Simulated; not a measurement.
**The 3-layer 2H-WS2 (2H stacking) under a gate**

How does the 3-layer 2H-WS2 (2H stacking) take up charge from its gate?

Method: plane-wave DFT, PBE-D3(BJ), built-in PAW, in the first sound run; inputs show where later runs differ.

**1. Starting point**

The cell holds 9 atoms: 6 S and 3 W. Its edges and angles: a = 3.180 Å, b = 3.180 Å, c = 63.827 Å, α = 90.0°, β = 90.0°, γ = 120.0°. Regions: layer 1: 2H-WS2, 3 atoms (2 S and 1 W); layer 2: 2H-WS2, 3 atoms (2 S and 1 W); layer 3: 2H-WS2, 3 atoms (2 S and 1 W). Vacuum lies along c.

**2. Relaxation**

The starting cell is a guess, so the in-plane lattice and the atoms are relaxed first, with the slab cut off from its images along the normal.

Contents of input.yaml:

```yaml
crystal:
  lattice:
    - [3.18, 0.0, 0.0]
    - [-1.59, 2.753960784, 0.0]
    - [0.0, 0.0, 63.8268607003]
  atoms:
    - { symbol: S, position: [0.3333333333, 0.6666666667, 0.3713170245] }
    - { symbol: W, position: [0.0, 0.0, 0.3985439647] }
    - { symbol: S, position: [0.3333333333, 0.6666666667, 0.4257709048] }
    - { symbol: S, position: [0.0, 0.0, 0.4727730599] }
    - { symbol: W, position: [0.3333333333, 0.6666666667, 0.5] }
    - { symbol: S, position: [0.0, 0.0, 0.5272269401] }
    - { symbol: S, position: [0.3333333333, 0.6666666667, 0.5742290952] }
    - { symbol: W, position: [0.0, 0.0, 0.6014560353] }
    - { symbol: S, position: [0.3333333333, 0.6666666667, 0.6286829755] }
  periodic: [true, true, false]
kpoints:
  mp_grid: { grid: [12, 12, 1] }
hamiltonian:
  xc: pbe
  dispersion: d3bj
scf:
  occupations: { method: fermi_dirac, width: 0.05 }
  convergence: { dr2_threshold: 1.0e-09 }
relax:
  f_tol: 0.004
  max_steps: 90
  cell: {}
output:
  write_potential: true
  write_density: true
  volumetric_format: npy
```

On the command line:

```
$ dft run input.yaml --threads 4 --pin off --max-ram 16384MiB --backend cpu --events-out ev --progress --plain --runs-dir out
```

Numbers of over 12 decimals in the logs are rounded to 6 here.

Output:

```text
Warning: relax.cell: scf.convergence.dr2_threshold = 1e-9 eV is looser than the 1.28869860489e-10 eV advised for a relaxation that steers and ends on the stress (1e-10 eV for each atom of the cell: 9, times the square of relax.cell.stress_2d_tol = 0.05 N/m over 26.4 Å (the atoms' height at the walk's start and 5 Å past either face), 1.892e-2 GPa, over a crystal's default 0.05). What an SCF threshold leaves in a stress goes as its square root, and in the free energy as the threshold itself, and one threshold admits the most on a small cell: [figures from the program's tests cut] Set scf.convergence.dr2_threshold to 1.28869860489e-10 eV or tighter. [rest of the remark cut]
Engine: dft, aarch64-unknown-linux-gnu
Pseudopotentials: kind: paw
Pseudopotential: S, paw, valence charge 6, recommended cutoff 420 eV (normal), S.paw
Pseudopotential: W, paw, valence charge 14, recommended cutoff 420 eV (normal), W.paw
Functional definition: PBE
  parameter kappa = 0.804
  parameter beta = 0.066725
  exchange = pbe_x(kappa = kappa, mu = beta*pi^2/3)
  correlation = pbe_c(beta = beta)
Crystal: 9 atoms, lattice volume = 558.970 Å³
Basis set: ecut = 420 eV, 11001 PW (Γ), exchange–correlation on 48×48×864 points (8 copies of the dense FFT grid, shifted against one another)
Bands: 48, of which v1, the nominal top of the filled ones, is band 39 counted from 1 (38 counted from 0)
Symmetry: 12 space group operations
Space group: P-6m2 (ITA 187), of the structure as read, at distance tolerance 8.2e-5 Å
k-points: 19 of 144 (time reversal used)
Non-local potential: S, projectors of the file, l = 0: 2, l = 1: 2, l = 2: 2
Non-local potential: W, projectors of the file, l = 0: 3, l = 1: 2, l = 2: 2, l = 3: 1
PAW form: soft (Blöchl's): semilocal exchange-correlation on the pseudo side does not see the compensation charge
PAW one-centre angular grid: S, 110 points (default); XC on 64 Gauss nodes
PAW one-centre angular grid: W, 590 points (default); XC on 64 Gauss nodes
Initial density: superposition of atomic densities (neutral atoms: chi_scale 0, normalization atom), corrected by the library's trained network
Initial wavefunctions: pseudopotential atomic-orbital guess
Functional: x = pbe(κ = 0.804, μ = 0.219515), c = pbe(β = 0.066725)
SCF iter   1: F=—  HF=-36576.121558 eV  |F-HF|=—  |Δ(HF+E_count)|=         —  Δρ=2.86e-3  dr2=9.36e-2  ethr=1.77e-3  ⟨swp⟩=12.9  Hψ=5947  notcnv=0
preconditioner: auto → Resta (q_TF=auto, 1.965 Å⁻¹)  ε∞=3.2  [insulator: Δε(μ)=1.067 eV  Ē_g=7.699 eV  σ=0.050 eV  W_gap=1.00  n_scr=38 (ndim 8)  ℏωp=11.5 eV  f_vac=0.685  D(μ)=0.00/eV (n_scr^D=0)  ε∞_Penn≈3.2  vacuum switching on, ρ_ref=4.3e-3 e/Å³]
SCF iter   2: F=—  HF=-36576.143726 eV  |F-HF|=—  |Δ(HF+E_count)|=   2.22e-2  Δρ=2.14e-3  dr2=1.48e-1  ethr=1.20e-4  ⟨swp⟩=4.2  Hψ=2268  notcnv=0  defer=52
SCF iter   3: F=—  HF=-36576.135923 eV  |F-HF|=—  |Δ(HF+E_count)|=   7.80e-3  Δρ=1.18e-3  dr2=6.10e-3  ethr=1.20e-4  ⟨swp⟩=2.7  Hψ=1617  notcnv=0  defer=52
SCF iter   4: F=—  HF=-36576.140371 eV  |F-HF|=—  |Δ(HF+E_count)|=   4.45e-3  Δρ=3.50e-4  dr2=1.92e-3  ethr=7.82e-6  ⟨swp⟩=3.2  Hψ=1914  notcnv=0  defer=52
SCF iter   5: F=—  HF=-36576.140195 eV  |F-HF|=—  |Δ(HF+E_count)|=   1.76e-4  Δρ=8.45e-5  dr2=1.19e-4  ethr=2.46e-6  ⟨swp⟩=3.0  Hψ=1552  notcnv=0  defer=52
SCF iter   6: F=—  HF=-36576.140203 eV  |F-HF|=—  |Δ(HF+E_count)|=   8.06e-6  Δρ=3.42e-5  dr2=7.31e-6  ethr=1.52e-7  ⟨swp⟩=3.4  Hψ=1966  notcnv=0  defer=52
SCF iter   7: F=—  HF=-36576.140212 eV  |F-HF|=—  |Δ(HF+E_count)|=   9.01e-6  Δρ=9.67e-6  dr2=1.71e-6  ethr=9.37e-9  ⟨swp⟩=3.4  Hψ=2027  notcnv=0  defer=52
SCF iter   8: F=—  HF=-36576.140216 eV  |F-HF|=—  |Δ(HF+E_count)|=   4.33e-6  Δρ=7.55e-6  dr2=1.11e-6  ethr=2.19e-9  ⟨swp⟩=3.2  Hψ=1739  notcnv=0  defer=53
SCF iter   9: F=—  HF=-36576.140216 eV  |F-HF|=—  |Δ(HF+E_count)|=   1.66e-7  Δρ=3.18e-6  dr2=1.88e-7  ethr=1.42e-9  ⟨swp⟩=2.8  Hψ=1477  notcnv=0  defer=53
SCF iter  10: F=—  HF=-36576.140216 eV  |F-HF|=—  |Δ(HF+E_count)|=   1.88e-8  Δρ=9.31e-7  dr2=7.95e-9  ethr=2.41e-10  ⟨swp⟩=3.0  Hψ=1595  notcnv=0  defer=53
SCF iter  11: F=-36576.140216 eV  HF=-36576.140216 eV  |F-HF|=1.52e-9  |Δ(HF+E_count)|=   2.22e-8  Δρ=1.88e-7  dr2=4.05e-10  ethr=1.28e-12  ⟨swp⟩=11.6  Hψ=9185  notcnv=0
SCF 1 converged in 11 iterations: F = -36576.140216 eV  dr2 = 4.05e-10
  greatest PAW one-centre occupation: 1.000 electrons in one spin orbital (limit 2), on the W atom at site 1 (counted from 0), in its partial waves of l = 0
relax step   1: F+E_penalty+E_count = -36576.14021635 eV  Δ(F+E_penalty+E_count) = +0.000e0 eV  max|allowed force component| = 2.684e0 eV/Å  Δτ_max = 0.0000 Å  P = -19.570 N/m  Ω = 558.970 Å³  fix = [c, alpha, beta]  reactions: c -0.000 N/m  (11 SCF iters, accepted)
Crystal: 9 atoms, lattice volume = 552.008 Å³
Basis set: ecut = 420 eV, 10641 PW (Γ), exchange–correlation on 48×48×864 points (8 copies of the dense FFT grid, shifted against one another)
Initial density: handed on by an earlier stage of this run
Initial wavefunctions: those handed on with the density
iter 1 solved again at ethr=9.65e-4 eV; its pass at ethr=3.10e-3 eV (dr2=7.53e-1 eV) is discarded
SCF iter   1: F=—  HF=-36577.702557 eV  |F-HF|=—  |Δ(HF+E_count)|=         —  Δρ=9.12e-3  dr2=8.01e-1  ethr=9.65e-4  ⟨swp⟩=2.0  Hψ=7016  notcnv=0
eigensolver tolerance schedule calibrated: the retry pair's looser diagonalisation under-reported the residual by θ = 0.06 (0.12/decade); ethr = c·dr2/N_el runs at the constant in force after the calibration composes with the one it found (an armed cap, an earlier calibration), c = 7.2e-2
preconditioner: auto → Resta (q_TF=auto, 1.969 Å⁻¹)  ε∞=2.9  [insulator: Δε(μ)=1.286 eV  Ē_g=8.425 eV  σ=0.050 eV  W_gap=1.00  n_scr=40 (ndim 8)  ℏωp=11.6 eV  f_vac=0.693  D(μ)=0.00/eV (n_scr^D=0)  ε∞_Penn≈2.9  vacuum switching on, ρ_ref=5.1e-3 e/Å³]
SCF iter   2: F=—  HF=-36577.585839 eV  |F-HF|=—  |Δ(HF+E_count)|=   1.17e-1  Δρ=4.66e-3  dr2=2.23e-1  ethr=7.37e-4  ⟨swp⟩=4.4  Hψ=1926  notcnv=0  defer=2
SCF iter   3: F=—  HF=-36577.547409 eV  |F-HF|=—  |Δ(HF+E_count)|=   3.84e-2  Δρ=2.49e-3  dr2=2.93e-2  ethr=2.05e-4  ⟨swp⟩=3.7  Hψ=1904  notcnv=0  defer=36
SCF iter   4: F=—  HF=-36577.543157 eV  |F-HF|=—  |Δ(HF+E_count)|=   4.25e-3  Δρ=5.67e-4  dr2=2.02e-3  ethr=2.70e-5  ⟨swp⟩=3.6  Hψ=1970  notcnv=0  defer=36
SCF iter   5: F=—  HF=-36577.543400 eV  |F-HF|=—  |Δ(HF+E_count)|=   2.43e-4  Δρ=2.43e-4  dr2=2.69e-3  ethr=1.86e-6  ⟨swp⟩=3.3  Hψ=1990  notcnv=0  defer=37
[...]
SCF iter   9: F=—  HF=-36577.632859 eV  |F-HF|=—  |Δ(HF+E_count)|=   1.08e-5  Δρ=6.50e-6  dr2=5.33e-7  ethr=4.04e-9  ⟨swp⟩=3.5  Hψ=2178  notcnv=0  defer=25
SCF iter  10: F=—  HF=-36577.632859 eV  |F-HF|=—  |Δ(HF+E_count)|=   6.61e-8  Δρ=2.04e-6  dr2=3.28e-8  ethr=6.83e-10  ⟨swp⟩=3.2  Hψ=1734  notcnv=0  defer=25
SCF iter  11: F=—  HF=-36577.632859 eV  |F-HF|=—  |Δ(HF+E_count)|=   2.95e-8  Δρ=6.52e-7  dr2=3.64e-9  ethr=4.20e-11  ⟨swp⟩=3.2  Hψ=2039  notcnv=0  defer=25
SCF iter  12: F=-36577.632859 eV  HF=-36577.632859 eV  |F-HF|=1.11e-9  |Δ(HF+E_count)|=   2.80e-9  Δρ=1.32e-7  dr2=1.15e-10  ethr=1.28e-12  ⟨swp⟩=13.4  Hψ=8227  notcnv=0
SCF 3 converged in 12 iterations: F = -36577.632859 eV  dr2 = 1.15e-10
  greatest PAW one-centre occupation: 1.000 electrons in one spin orbital (limit 2), on the W atom at site 4 (counted from 0), in its partial waves of l = 0
relax step   3: F+E_penalty+E_count = -36577.63285938 eV  Δ(F+E_penalty+E_count) = -8.976e-2 eV  max|allowed force component| = 1.587e-1 eV/Å  Δτ_max = 0.1922 Å  P = -0.423 N/m  Ω = 549.016 Å³  energy of the carried Pulay correction = +4.356e-4 eV  fix = [c, alpha, beta]  reactions: c -0.000 N/m  (12 SCF iters, accepted)
[...]
relax step   4: F+E_penalty+E_count = -36577.65938844 eV  Δ(F+E_penalty+E_count) = -2.653e-2 eV  max|allowed force component| = 7.479e-2 eV/Å  Δτ_max = 0.1948 Å  P = -0.063 N/m  Ω = 549.808 Å³  energy of the carried Pulay correction = +4.006e-4 eV  fix = [c, alpha, beta]  reactions: c -0.000 N/m  (13 SCF iters, accepted)
[...]
relax step   5: F+E_penalty+E_count = -36577.66110834 eV  Δ(F+E_penalty+E_count) = -1.720e-3 eV  max|allowed force component| = 7.832e-3 eV/Å  Δτ_max = 0.0768 Å  P = -0.046 N/m  Ω = 550.671 Å³  energy of the carried Pulay correction = +3.626e-4 eV  fix = [c, alpha, beta]  reactions: c -0.000 N/m  (11 SCF iters, accepted)
[...]
relax step   6: F+E_penalty+E_count = -36577.66131198 eV  Δ(F+E_penalty+E_count) = -2.036e-4 eV  max|allowed force component| = 2.028e-2 eV/Å  Δτ_max = 0.0254 Å  P = +0.019 N/m  Ω = 550.640 Å³  energy of the carried Pulay correction = +3.640e-4 eV  fix = [c, alpha, beta]  reactions: c +0.000 N/m  (10 SCF iters, accepted)
[...]
relax step   7: F+E_penalty+E_count = -36577.66136156 eV  Δ(F+E_penalty+E_count) = -4.958e-5 eV  max|allowed force component| = 6.451e-4 eV/Å  Δτ_max = 0.0039 Å  P = -0.008 N/m  Ω = 550.538 Å³  energy of the carried Pulay correction = +3.685e-4 eV  fix = [c, alpha, beta]  reactions: c -0.000 N/m  (9 SCF iters, accepted)
Initial wavefunctions: pseudopotential atomic-orbital guess (no wavefunctions were taken with the density)
iter 1 solved again at ethr=1.38e-7 eV; its pass at ethr=3.10e-3 eV (dr2=1.07e-4 eV) is discarded
SCF iter   1: F=—  HF=-36577.660984 eV  |F-HF|=—  |Δ(HF+E_count)|=         —  Δρ=1.38e-5  dr2=1.54e-7  ethr=1.38e-7  ⟨swp⟩=7.2  Hψ=11282  notcnv=0
preconditioner: auto → Resta (q_TF=auto, 1.970 Å⁻¹)  ε∞=2.9  [insulator: Δε(μ)=1.135 eV  Ē_g=8.442 eV  σ=0.050 eV  W_gap=1.00  n_scr=40 (ndim 8)  ℏωp=11.6 eV  f_vac=0.703  D(μ)=0.00/eV (n_scr^D=0)  ε∞_Penn≈2.9  vacuum switching on, ρ_ref=5.2e-3 e/Å³]
SCF iter   2: F=—  HF=-36577.660938 eV  |F-HF|=—  |Δ(HF+E_count)|=   4.59e-5  Δρ=7.04e-6  dr2=4.53e-8  ethr=1.97e-10  ⟨swp⟩=5.5  Hψ=3397  notcnv=0
SCF iter   3: F=—  HF=-36577.660938 eV  |F-HF|=—  |Δ(HF+E_count)|=   2.82e-8  Δρ=2.11e-6  dr2=6.39e-8  ethr=5.81e-11  ⟨swp⟩=2.9  Hψ=1922  notcnv=0
SCF iter   4: F=-36577.660938 eV  HF=-36577.660938 eV  |F-HF|=1.16e-9  |Δ(HF+E_count)|=   8.24e-9  Δρ=4.05e-7  dr2=2.36e-10  ethr=1.28e-12  ⟨swp⟩=17.6  Hψ=10536  notcnv=0
SCF 8 converged in 4 iterations: F = -36577.660938 eV  dr2 = 2.36e-10
relax step   8: F+E_penalty+E_count = -36577.66093808 eV  Δ(F+E_penalty+E_count) = +4.235e-4 eV  max|allowed force component| = 5.836e-4 eV/Å  Δτ_max = 0.0000 Å  P = -0.002 N/m  Ω = 550.538 Å³  fix = [c, alpha, beta]  reactions: c -0.000 N/m  stress off target by 1.57e-3 N/m on what of the cell is left free  SCF on the basis re-selected at this cell (its energy is not comparable with the rows above)  (4 SCF iters)
basis re-selected at this cell: Δ(F+E_penalty+E_count) = +4.235e-4 eV, ΔP = +0.006 N/m vs the last step (what re-selecting the basis moved, of the pressure what is left beyond the Pulay correction that the steps carried, after the strain that the cell walked since its last selection, with what the two solves' SCF thresholds leave and, on support functions, any second-order correction that the steps lacked; it is no m [...]
SCF converged after 4 iterations
Free energy (F): -36577.660938 eV
Harris-Foulkes:  -36577.660938 eV  (|F-HF|=1.16e-9)
Internal energy: -36577.660938 eV  (E = F + TS)
E sigma→0 (E₀):  -36577.660938 eV
Entropy (-TS):   -0.000001 eV (-0.000 meV/atom)
Fermi energy:    -4.612800 eV
--- Per-component energies (eV) ---
  E_band       = -1867.816350
  E_kinetic    = 2000.862781
  E_local      = -647585.084234  (includes V_loc(G=0)·N_el)
  E_nonlocal   = 172.109003
  E_hartree    = 322597.963669
  E_xc         = -1387.335243
  E_vxc        = -1246.276877  (∫ρ·V_xc dr)
  E_paw        = -29289.459920  (= ΣΔE_a)
  E_vpaw       = -405.354053  (= ΣTr[D̂ρ^β])
  E_aug_tail   = -0.000187  (compensation charges beyond the density's cutoff)
  E_ewald      = 316916.800706
  E_disp       = -3.517512  (pairwise vdW)
  E_smearing   = -0.000001  (= −TS)
  E_closure    = -0.000000  (closes the sum)
  Σ components = -36577.660938   (vs F -36577.660938, Δ=0.00e0)
--- Forces (eV/Å), atoms counted from 1 ---
  atom   1  S      0.00000000    -0.00000000     0.00017092
  atom   2  W      0.00000000     0.00000000     0.00041093
  atom   3  S      0.00000000    -0.00000000     0.00003637
  atom   4  S      0.00000000     0.00000000     0.00058357
  atom   5  W      0.00000000    -0.00000000     0.00000000
  atom   6  S      0.00000000     0.00000000    -0.00058357
  atom   7  S      0.00000000    -0.00000000    -0.00003637
  atom   8  W      0.00000000     0.00000000    -0.00041093
  atom   9  S     -0.00000000    -0.00000000    -0.00017092
  max |Σ_I F_I| component: 1.85e-17 eV/Å
--- 2D stress c σ (N/m, compression-positive) ---
       -0.001572       0.000000       0.000000
        0.000000      -0.001572       0.000000
        0.000000       0.000000       0.000000
  P = ½ c Tr σ = -0.0016 N/m
--- Band table (eV; the first three rows and the last of 19) ---
  k-point 0: bands = [... 35 lower, -7.0387, -6.1030, -5.5025, -5.1352, -2.7775, -2.7775, -2.7697, -2.7697, ... 5 higher]
  k-point 1: bands = [... 35 lower, -6.7536, -6.1091, -5.6106, -5.3425, -2.8963, -2.8793, -2.8599, -2.8525, ... 5 higher]
  k-point 2: bands = [... 35 lower, -6.7648, -6.2329, -6.0109, -5.9275, -3.4498, -3.2715, -3.0606, -3.0282, ... 5 higher]
  k-point 18: bands = [... 35 lower, -8.0294, -5.7925, -5.7033, -5.6218, -3.7682, -3.7556, -3.7555, -2.9141, ... 5 higher]
  the weakly bound empty levels are not read free of the cell's end (no_gap_told)
--- Relaxed structure (7 steps of the walk, 7 accepted, 1 SCFs on fresh bases) ---
  F+E_penalty+E_count = -36577.66093808 eV   max|allowed force component| = 5.836e-4 eV/Å   (the final SCF, on the basis selected at the relaxed cell)
  cell:  # Å, volume = 550.5375 Å³
    - [3.155923, -2.67307922076446e-18, 0.0]
    - [-1.577962, 2.733110, 0.0]
    - [0.0, 0.0, 63.8268607003]
  atoms:
    - { symbol: S, position: [0.333333, 0.666667, 0.380048] }
    - { symbol: W, position: [0, -2.1701890401338494e-17, 0.404752] }
    - { symbol: S, position: [0.333333, 0.666667, 0.429427] }
    - { symbol: S, position: [0, -2.1701890401338503e-17, 0.475335] }
    - { symbol: W, position: [0.333333, 0.666667, 0.5] }
    - { symbol: S, position: [0, -2.1701890401338503e-17, 0.524665] }
    - { symbol: S, position: [0.333333, 0.666667, 0.570573] }
    - { symbol: W, position: [0, -2.1701890401338503e-17, 0.595248] }
    - { symbol: S, position: [0.333333, 0.666667, 0.619952] }
```

Elapsed: 2.5 min, on 4 threads of Arm Neoverse V1, shared host; peak memory 1.2 GiB.

The steps of the relaxation:

```csv
step,energy less that of the first step (eV),largest force component (eV/Å),volume (Å³)
1,0.0000,2.6844,558.97
2,-1.4029,0.6736,552.01
3,-1.4926,0.1587,549.02
4,-1.5192,0.0748,549.81
5,-1.5209,0.0078,550.67
6,-1.5211,0.0203,550.64
7,-1.5211,0.0006,550.54
8*,-1.5207,0.0006,550.54
```

Relaxation steps marked * repeat the geometry before them on a plane-wave basis chosen anew for their cell, so energy and pressure can jump there.

Forces are held to the 12 operations that the run works with; a distortion that breaks them can't arise in this run.

```csv
cell as run,before,after,change
a (Å),3.180,3.156,-0.8 %
b (Å),3.180,3.156,-0.8 %
```

The atoms that moved most (Å, along periodic axes as changes of fractional coordinates times the final cell, across vacuum about the mean position):

```csv
atom,dx,dy,dz,length
S9,0.000,0.000,-0.557,0.557
S1,0.000,0.000,0.557,0.557
W2,0.000,0.000,0.396,0.396
W8,0.000,0.000,-0.396,0.396
S3,0.000,0.000,0.233,0.233
S7,0.000,0.000,-0.233,0.233
S4,0.000,0.000,0.164,0.164
S6,0.000,0.000,-0.164,0.164
```

The relaxed structure:

```cif
data_structure
_symmetry_space_group_name_H-M 'P 1'
_symmetry_Int_Tables_number 1
_cell_length_a 3.1559
_cell_length_b 3.1559
_cell_length_c 63.8269
_cell_angle_alpha 90.000
_cell_angle_beta 90.000
_cell_angle_gamma 120.000
_cell_volume 550.54
loop_
_atom_site_label
_atom_site_type_symbol
_atom_site_fract_x
_atom_site_fract_y
_atom_site_fract_z
_atom_site_occupancy
S1 S 0.33333 0.66667 0.38005 1
W2 W 0.00000 0.00000 0.40475 1
S3 S 0.33333 0.66667 0.42943 1
S4 S 0.00000 0.00000 0.47534 1
W5 W 0.33333 0.66667 0.50000 1
S6 S 0.00000 0.00000 0.52466 1
S7 S 0.33333 0.66667 0.57057 1
W8 W 0.00000 0.00000 0.59525 1
S9 S 0.33333 0.66667 0.61995 1
```

The lattice constant a goes from 3.180 to 3.156 Å.

(Continued in part 2 of 4.)

[Logs are printed without paths, hosts, clocks, repeated set-up lines and the standing remarks that a program may print on its own settings, such as how far it seeks lower states.]

[Hosts, paths, dates, database ids (printed as entryN), source tags and the programs' standing remarks are cut or masked in the printed files.]

[Maps of the electrostatic potential energy from the program leave out the sawtooth potential of an applied field or a dipole correction, so their vacuum need not be flat; planar profiles and work functions include it.]
